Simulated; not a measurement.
Level of theory: DFT PBE, scalar-relativistic, plane waves, PAW. Several structures of Ta₂PbO₃ from a search were relaxed, and the powder pattern of one of them was computed from 10° to 70° in 2θ (λ = 1.5406 Å).

Cu Kα1 powder pattern (kinematic, no thermal factors).
2θ (°) (relative intensity): 22.62 (2), 24.56 (100), 33.77 (2), 34.46 (91), 35.50 (45), 37.55 (60), 38.09 (31), 46.20 (1), 47.52 (41), 48.68 (20), 50.35 (16), 52.13 (2), 52.62 (1), 54.54 (27), 54.61 (14), 54.87 (1), 56.28 (1), 59.27 (9), 60.54 (1), 61.03 (20), 65.13 (11), 66.51 (13), 67.09 (12), 69.81 (11)

Question: Which structure gives it?
A.

```
Ta Pb O
1.0
     3.45965    0.00000    0.00000
    -1.72983    2.99614    0.00000
     0.00000    0.00000    8.77022
Ta Pb O
2 1 3
Cartesian
  0.0000 1.9974 3.0576
  0.0000 1.9974 5.7126
  0.0000 0.0000 0.0000
  1.7298 0.9987 2.7894
  1.7298 0.9987 5.9808
  0.0000 0.0000 4.3851
```

B.

```
Ta Pb O
1.0
     6.61861    0.00000    0.00000
    -3.30931    5.73189    0.00000
     0.00000    0.00000    3.00329
Ta Pb O
2 1 3
Cartesian
  0.0000 3.8213 1.5016
  3.3093 1.9106 1.5016
  0.0000 0.0000 0.0000
  3.3093 0.0000 1.5016
  -1.6547 2.8659 1.5016
  1.6547 2.8659 1.5016
```

C.

```
Ta Pb O
1.0
     2.60564   -4.67332    0.00000
     2.60564    4.67332    0.00000
    -1.82654    0.00000    7.24388
Ta Pb O
4 2 6
Cartesian
  -0.9133 0.0000 3.6219
  1.6924 1.3419 3.6219
  1.6924 -1.3419 3.6219
  2.6056 0.0000 0.0000
  2.6056 -3.1100 0.0000
  2.6056 3.1100 0.0000
  2.5277 3.0396 2.5711
  0.8571 3.0396 4.6728
  0.8571 -3.0396 4.6728
  2.5277 -3.0396 2.5711
  2.5940 0.0000 2.1034
  0.7908 0.0000 5.1405
```

D.

```
Ta Pb O
1.0
     3.64911    0.00000    0.00000
    -1.82456    3.16022    0.00000
     0.00000    0.00000    7.66946
Ta Pb O
2 1 3
Cartesian
  1.8246 1.0534 4.7289
  0.0000 2.1068 2.9406
  0.0000 0.0000 0.0000
  1.8246 1.0534 2.5651
  0.0000 2.1068 5.1043
  0.0000 0.0000 3.8347
```

Answer: C. Its strongest line, at 2θ = 24.56°, has d = λ/(2 sin θ) = 3.622 Å and is the (0 0 2) reflection of the conventional C2/m cell with a = 5.211 Å, b = 9.347 Å, c = 7.471 Å, β = 104.2°. The others have their strongest lines at 26.9° (P6/mmm); 30.6° (P-3m1); 31.5° (P-6m2). In energy it is the lowest of those shown.

These are computed cells and needn't be stable.

Cost: 4 of the runs behind this (PBE cell relaxation; inputs of 6 to 12 atoms) took 21 to 73 s of wall time each, on 1 to 4 threads of AMD EPYC 9R45 (Zen 5) or Intel Xeon at 2.5 GHz (Skylake/Cascade Lake). Launch command of the longest: `dft run input.yaml --threads 4 --pin off --max-ram 10240MiB --backend cpu --events-out ev --progress --plain --runs-dir out`. The hosts were shared, and the program was a development build.
